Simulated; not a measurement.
Input, command and steps of a relaxation.

```yaml
crystal:
  lattice:
    - [-4.01246114, 4.01246114, -4.01246114]
    - [4.01246114, 4.01246114, 4.01246114]
    - [4.01246114, -4.01246114, -4.01246114]
  atoms:
    - { symbol: Ag, position: [0.2535961608, 0.0056225325, 0.7541467933] }
    - { symbol: Ag, position: [0.0037025878, 0.2527102779, 0.7507649268] }
    - { symbol: Ag, position: [0.7539604673, 0.5030069709, 0.7549628592] }
    - { symbol: Ag, position: [0.2486291025, 0.246655018, 0.4974463061] }
    - { symbol: Ag, position: [0.497605281, 0.7520895327, 0.7491435772] }
    - { symbol: Ag, position: [0.4941624574, 0.2451865766, 0.2482101048] }
    - { symbol: Ag, position: [0.2447667167, 0.4997556204, 0.247845063] }
    - { symbol: Ag, position: [0.9988262274, 0.7506333543, 0.255222325] }
    - { symbol: Ir, position: [0.4935364859, 0.9953010998, 0.4935659568] }
    - { symbol: Ir, position: [0.9997356514, 0.5045578217, 0.5053523279] }
    - { symbol: Ir, position: [0.752146362, 0.9986220331, 0.2524217001] }
    - { symbol: Ir, position: [0.7494990579, 0.7531488254, 0.4988744353] }
    - { symbol: Ir, position: [0.9973905923, 0.9978598484, 0.996270168] }
    - { symbol: Ir, position: [0.7484992276, 0.2477342757, 0.9969993196] }
    - { symbol: Ir, position: [0.4997951337, 0.5003960644, 0.002823359] }
    - { symbol: Ir, position: [0.2503288644, 0.7527219358, 0.9946546513] }
  symmetry: { detect: false }
basis:
  ecutwfc: 420
kpoints:
  mp_grid: { grid: [2, 2, 2], shift: [0.5, 0.5, 0.5] }
hamiltonian:
  xc: pbesol
scf:
  occupations: { method: gaussian, width: 0.1 }
  lower_state_search: "off"
output:
  forces: true
  stress: true
  eigenvalues: true
relax:
  adjacent_minimum: "off"
  f_tol: 0.04
  max_steps: 50
  cell: { stress_tol: 0.3 }
```

```bash
dft run input.yaml --threads 4 --pin off --max-ram 9216MiB --backend cpu --events-out ev --progress --plain --runs-dir out
```

These are results of DFT PBEsol, scalar-relativistic, plane waves, PAW, not measurements.

Of 9 frames 9 are shown, positions in Å and forces in eV/Å; the SCF threshold varies from step to step. Steps run on the plane waves of an earlier cell, with a Pulay correction in the pressure. The basis is chosen afresh for the last frame, the zero of the energies, and at times for earlier ones too; energy and pressure can step there, also at an unchanged geometry. Where two frames share a geometry here, they differ by under 2 meV/atom and 0.3 GPa.

```xyz
16
Lattice="-4.0125 4.0125 -4.0125 4.0125 4.0125 4.0125 4.0125 -4.0125 -4.0125" Properties=species:S:1:pos:R:3:forces:R:3 pbc="T T T" step=1 free_energy_over_end_meV_per_atom=97.34 pressure_GPa=-12.96
Ag    2.0310   -1.9859   -4.0210   -0.0986    0.0524   -0.0331
Ag    4.0115   -1.9836   -2.0133   -0.0444   -0.2201    0.2792
Ag    2.0223    2.0143   -4.0362   -0.0384   -0.1598    0.0720
Ag    1.9881   -0.0087   -2.0039    0.1964    0.0118    0.0040
Ag    4.0270    2.0084   -1.9848    0.0644    0.0470   -0.2225
Ag   -0.0031    1.9707   -1.9949   -0.1373    0.4044   -0.1966
Ag    2.0176    1.9929    0.0287   -0.0435   -0.0443   -0.0380
Ag    0.0282    5.9956   -2.0199   -0.1462    0.0577    0.2753
Ir    3.9937    3.9935    0.0329   -0.9075    0.8252   -1.0815
Ir    0.0408    4.0082   -4.0146    0.2062   -0.8474    0.5753
Ir    2.0018    6.0121   -0.0239    0.0310   -0.5226    1.1928
Ir    2.0164    4.0276   -1.9871   -0.0073    0.5344    0.2717
Ir    3.9994    4.0084   -3.9956   -0.1212   -0.8549    0.5800
Ir    1.9911   -0.0031   -6.0097    0.0697   -0.7758   -0.2274
Ir    0.0137    4.0019   -0.0089    0.9942    0.8003   -0.9008
Ir    6.0068    0.0337   -1.9752   -0.0176    0.6917   -0.5503
16
Lattice="-3.8182 3.9203 -3.8181 3.8187 3.9214 3.8187 3.8166 -3.9209 -3.8172" Properties=species:S:1:pos:R:3:forces:R:3 pbc="T T T" step=2 free_energy_over_end_meV_per_atom=59.88 pressure_GPa=17.07
Ag    1.9214   -1.9289   -3.8239   -0.0511    0.1010    0.2687
Ag    3.8178   -1.9518   -1.8973    0.2053    0.5670   -0.5358
Ag    1.9188    1.9420   -3.8337   -0.0131   -0.3520    0.0359
Ag    1.9102   -0.0114   -1.9062    0.0202   -0.0022   -0.1199
Ag    3.8200    1.9546   -1.8979   -0.6314   -0.4246    0.5923
Ag    0.0001    1.9580   -1.9067    0.6456   -0.4922    0.6357
Ag    1.9141    1.9351    0.0209   -0.0319   -0.3510   -0.0997
Ag    0.0068    5.8839   -1.9059   -0.1969    0.6860   -0.5119
Ir    3.7252    3.9815   -0.0694    0.6565   -0.5060    0.2175
Ir    0.0538    3.8375   -3.7627    0.0164    0.5248   -0.1371
Ir    1.9095    5.8440    0.0873    0.0232    0.6900   -0.1272
Ir    1.9177    3.9869   -1.8751   -0.0357   -0.4787   -0.6703
Ir    3.7922    3.8383   -3.7523   -0.1124    0.5000   -0.2764
Ir    1.9045   -0.0745   -5.7374    0.0536    0.4666    0.2423
Ir    0.0980    3.9811   -0.0863   -0.5932   -0.5299    0.3043
Ir    5.7152    0.0855   -1.9222    0.0448   -0.3987    0.1817
16
Lattice="-3.8915 4.0312 -3.9094 3.8911 4.0197 3.8984 3.8891 -4.0201 -3.8960" Properties=species:S:1:pos:R:3:forces:R:3 pbc="T T T" step=3 free_energy_over_end_meV_per_atom=9.14 pressure_GPa=-1.68
Ag    1.9563   -1.9708   -3.9041   -0.0260    0.0282    0.0102
Ag    3.8948   -1.9756   -1.9578    0.0399    0.0770   -0.0155
Ag    1.9538    1.9849   -3.9254   -0.0197   -0.0897    0.0171
Ag    1.9453   -0.0159   -1.9500    0.0426   -0.0130   -0.0020
Ag    3.8731    1.9943   -1.9197   -0.0848   -0.0928    0.0263
Ag    0.0219    1.9844   -1.9253    0.0551   -0.0052    0.0312
Ag    1.9501    1.9761    0.0215   -0.0150   -0.0752   -0.0212
Ag    0.0048    6.0656   -1.9745   -0.0859    0.2133   -0.0332
Ir    3.8132    4.0700   -0.0707   -0.2286    0.1648   -0.3900
Ir    0.0609    3.9601   -3.8527    0.1001   -0.0782    0.2503
Ir    1.9461    6.0258    0.0663    0.0224   -0.0664    0.4744
Ir    1.9507    4.0894   -1.9535   -0.0078   -0.1146    0.0355
Ir    3.8549    3.9587   -3.8415   -0.0948   -0.0601    0.1757
Ir    1.9395   -0.0532   -5.8500    0.0392   -0.1468   -0.0112
Ir    0.0817    4.0755   -0.0915    0.2864    0.0863   -0.2816
Ir    5.8236    0.0815   -1.9522   -0.0232    0.1723   -0.2660
16
Lattice="-3.7986 4.1108 -3.8918 3.7924 4.1377 3.9249 3.7970 -4.1439 -3.9233" Properties=species:S:1:pos:R:3:forces:R:3 pbc="T T T" step=4 free_energy_over_end_meV_per_atom=4.72 pressure_GPa=0.46
Ag    1.9061   -2.0651   -3.9040    0.0125   -0.0667   -0.1315
Ag    3.7813   -2.0259   -1.9696    0.0216    0.1316   -0.0556
Ag    1.9085    1.9647   -3.9460    0.0382    0.1434    0.1562
Ag    1.9041   -0.0328   -1.9839    0.0284   -0.0866   -0.0860
Ag    3.7178    2.0144   -1.8936    0.0163    0.0081    0.0263
Ag    0.0484    1.9778   -1.8990    0.1294    0.0494    0.1537
Ag    1.8986    1.9647    0.0536    0.0258    0.0048    0.0731
Ag   -0.0013    6.2529   -1.9426    0.0212    0.1337   -0.0247
Ir    3.6570    4.1840   -0.1310   -0.0711    0.2203    0.2816
Ir    0.0802    4.0130   -3.8322   -0.0755    0.0627    0.0434
Ir    1.9016    6.3254    0.2306   -0.0565   -0.3784   -0.6261
Ir    1.8853    4.1358   -1.9906    0.1811   -0.2817   -0.1229
Ir    3.7763    4.0134   -3.8121   -0.0754    0.0384   -0.0847
Ir    1.9017   -0.1048   -5.7557    0.0435   -0.0883    0.0447
Ir    0.1996    4.1952   -0.1332   -0.4559    0.2059    0.0333
Ir    5.6223    0.1023   -2.0201    0.2165   -0.0964    0.3192
16
Lattice="-3.8180 4.0974 -3.9079 3.8166 4.1019 3.9138 3.8128 -4.1033 -3.9086" Properties=species:S:1:pos:R:3:forces:R:3 pbc="T T T" step=5 free_energy_over_end_meV_per_atom=0.30 pressure_GPa=-0.48
Ag    1.9130   -2.0334   -3.9044   -0.0014   -0.0013   -0.0509
Ag    3.8107   -1.9980   -1.9665    0.0212    0.0530   -0.0271
Ag    1.9156    1.9874   -3.9376    0.0001    0.0279    0.0227
Ag    1.9148   -0.0245   -1.9765    0.0252   -0.0378   -0.0210
Ag    3.7614    2.0127   -1.9013    0.0047   -0.0196    0.0151
Ag    0.0438    1.9894   -1.9042    0.0323    0.0216    0.0401
Ag    1.9115    1.9781    0.0441    0.0031   -0.0333    0.0045
Ag    0.0008    6.2188   -1.9675    0.0031    0.0522   -0.0270
Ir    3.6897    4.1751   -0.1147    0.0060   -0.0064   -0.0437
Ir    0.0636    4.0093   -3.8321   -0.0178    0.0459    0.0435
Ir    1.9132    6.2035    0.1479   -0.0343    0.0163    0.0027
Ir    1.9095    4.1210   -1.9917    0.0228   -0.0748    0.0119
Ir    3.7928    4.0091   -3.8256   -0.0315    0.0311    0.0092
Ir    1.9053   -0.0881   -5.7936    0.0105   -0.0555    0.0786
Ir    0.1474    4.1773   -0.1347   -0.0930   -0.0231   -0.0543
Ir    5.6803    0.0995   -1.9833    0.0491    0.0037   -0.0045
16
Lattice="-3.8053 4.1093 -3.9116 3.8040 4.1044 3.9080 3.8009 -4.1057 -3.9036" Properties=species:S:1:pos:R:3:forces:R:3 pbc="T T T" step=6 free_energy_over_end_meV_per_atom=-0.15 pressure_GPa=-0.04
Ag    1.9073   -2.0384   -3.9032   -0.0062   -0.0123   -0.0207
Ag    3.8004   -1.9932   -1.9648    0.0021    0.0239    0.0003
Ag    1.9095    2.0013   -3.9380   -0.0083    0.0192    0.0010
Ag    1.9108   -0.0240   -1.9816    0.0158   -0.0202   -0.0041
Ag    3.7488    2.0144   -1.9032    0.0010   -0.0169    0.0064
Ag    0.0477    1.9947   -1.9046    0.0156    0.0017    0.0062
Ag    1.9061    1.9780    0.0439   -0.0009   -0.0117    0.0092
Ag    0.0021    6.2379   -1.9752    0.0110    0.0150   -0.0033
Ir    3.6787    4.1856   -0.1248   -0.0228   -0.0061   -0.0152
Ir    0.0593    4.0249   -3.8294   -0.0457    0.0126   -0.0072
Ir    1.9046    6.2161    0.1392   -0.0124   -0.0053    0.0131
Ir    1.9060    4.1233   -1.9963    0.0066    0.0055    0.0054
Ir    3.7821    4.0237   -3.8279   -0.0107    0.0107   -0.0149
Ir    1.8987   -0.0866   -5.7816    0.0136   -0.0218    0.0451
Ir    0.1380    4.1848   -0.1472   -0.0071    0.0049   -0.0072
Ir    5.6663    0.1025   -1.9872    0.0483    0.0008   -0.0140
16
Lattice="-3.7929 4.1174 -3.9195 3.7941 4.1089 3.9098 3.7913 -4.1077 -3.9082" Properties=species:S:1:pos:R:3:forces:R:3 pbc="T T T" step=7 free_energy_over_end_meV_per_atom=-0.31 pressure_GPa=-0.02
Ag    1.9011   -2.0489   -3.9103    0.0058    0.0027    0.0223
Ag    3.7906   -1.9878   -1.9671    0.0072    0.0125   -0.0112
Ag    1.9029    2.0127   -3.9466   -0.0125    0.0010    0.0003
Ag    1.9055   -0.0246   -1.9984   -0.0011    0.0017   -0.0019
Ag    3.7395    2.0133   -1.9078   -0.0114   -0.0006    0.0120
Ag    0.0575    2.0068   -1.9087    0.0180   -0.0024    0.0028
Ag    1.9009    1.9734    0.0474   -0.0094   -0.0020   -0.0003
Ag    0.0094    6.2452   -1.9823   -0.0002    0.0020   -0.0050
Ir    3.6537    4.1978   -0.1366    0.0447   -0.0164   -0.0283
Ir    0.0453    4.0364   -3.8436   -0.0758   -0.0234    0.0199
Ir    1.8995    6.2389    0.1449    0.0156    0.0184   -0.0358
Ir    1.9046    4.1265   -2.0127   -0.0142    0.0077   -0.0148
Ir    3.7704    4.0326   -3.8496    0.0403    0.0195    0.0528
Ir    1.8954   -0.0876   -5.7625    0.0173    0.0264   -0.0375
Ir    0.1475    4.1976   -0.1513   -0.0237   -0.0212    0.0166
Ir    5.6791    0.1081   -1.9931   -0.0005   -0.0261    0.0080
16
Lattice="-3.7920 4.1210 -3.9185 3.7897 4.1066 3.9065 3.7941 -4.1089 -3.9086" Properties=species:S:1:pos:R:3:forces:R:3 pbc="T T T" step=8 free_energy_over_end_meV_per_atom=-0.39 pressure_GPa=-0.04
Ag    1.9019   -2.0545   -3.9109   -0.0024    0.0000   -0.0021
Ag    3.7916   -1.9831   -1.9705   -0.0016    0.0041   -0.0008
Ag    1.9005    2.0210   -3.9509   -0.0001   -0.0008    0.0099
Ag    1.9005   -0.0224   -2.0054    0.0040   -0.0128    0.0154
Ag    3.7400    2.0068   -1.9110    0.0090   -0.0016    0.0091
Ag    0.0612    2.0076   -1.9089   -0.0113    0.0008    0.0058
Ag    1.9003    1.9759    0.0455   -0.0002   -0.0015    0.0095
Ag    0.0091    6.2457   -1.9805    0.0013    0.0023   -0.0039
Ir    3.6563    4.1945   -0.1464    0.0012    0.0092   -0.0283
Ir    0.0254    4.0348   -3.8393    0.0069    0.0212   -0.0221
Ir    1.8995    6.2364    0.1369   -0.0115   -0.0166    0.0329
Ir    1.8996    4.1285   -2.0160    0.0032    0.0071    0.0171
Ir    3.7739    4.0346   -3.8404    0.0003    0.0132   -0.0219
Ir    1.9019   -0.0852   -5.7603    0.0003   -0.0177   -0.0123
Ir    0.1423    4.1959   -0.1463   -0.0016    0.0041   -0.0259
Ir    5.6925    0.1041   -1.9987    0.0024   -0.0109    0.0176
16
Lattice="-3.7920 4.1210 -3.9185 3.7897 4.1066 3.9065 3.7941 -4.1089 -3.9086" Properties=species:S:1:pos:R:3:forces:R:3 pbc="T T T" step=9 free_energy_over_end_meV_per_atom=0.00 pressure_GPa=-0.02
Ag    1.9019   -2.0545   -3.9109   -0.0024    0.0000   -0.0021
Ag    3.7916   -1.9831   -1.9705   -0.0016    0.0041   -0.0008
Ag    1.9005    2.0210   -3.9509   -0.0001   -0.0008    0.0099
Ag    1.9005   -0.0224   -2.0054    0.0040   -0.0128    0.0153
Ag    3.7400    2.0068   -1.9110    0.0089   -0.0016    0.0091
Ag    0.0612    2.0076   -1.9089   -0.0112    0.0008    0.0058
Ag    1.9003    1.9759    0.0455   -0.0002   -0.0015    0.0095
Ag    0.0091    6.2457   -1.9805    0.0013    0.0023   -0.0038
Ir    3.6563    4.1945   -0.1464    0.0012    0.0091   -0.0280
Ir    0.0254    4.0348   -3.8393    0.0068    0.0213   -0.0224
Ir    1.8995    6.2364    0.1369   -0.0115   -0.0167    0.0329
Ir    1.8996    4.1285   -2.0160    0.0032    0.0071    0.0173
Ir    3.7739    4.0346   -3.8404    0.0004    0.0134   -0.0222
Ir    1.9019   -0.0852   -5.7603    0.0003   -0.0176   -0.0127
Ir    0.1423    4.1959   -0.1463   -0.0016    0.0040   -0.0257
Ir    5.6925    0.1041   -1.9987    0.0024   -0.0109    0.0178
```

The run took 47 s on 4 threads of Intel(R) Xeon(R) Platinum 8488C (Sapphire Rapids) (shared host), peak memory 1.2 GiB.

The k mesh is coarse. Spin–orbit coupling is left out, which can shift energies with elements as heavy as these.